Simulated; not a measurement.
# CdS (I4mm) at 2 levels of theory

One geometry, relaxed with PBE; plane waves with PAW potentials, scalar-relativistic. No spin polarisation. Gaps are the least over mesh and band path; pressure is positive in compression.

```
Cd S
1.0
    -1.85888    1.85888    3.25064
     1.85888   -1.85888    3.25064
     1.85888    1.85888   -3.25064
Cd S
1 1
Direct
  0.67722 0.67722 0.00000
  0.07225 0.07225 0.00000
```

```json
{"level": "PBE", "cutoff (eV)": "420", "k mesh": "14×14×14", "gap (eV)": "0.49", "pressure (GPa)": "0.0"}
```

What comes out on the same cell with r2SCAN?

```csv
level,cutoff (eV),k mesh,gap (eV),pressure (GPa)
r2SCAN,500,14×14×14,0.90,-1.7
```

The structure comes from a generated guess; another structure or a mixture of phases may lie lower.

Cost: 3 of the runs behind this (inputs of 2 atoms) needed 23 to 57 s of wall time each, on one thread of Intel Xeon Gold 6455B (Sapphire Rapids). The hosts were shared, so the times are rough. The program was a development build.
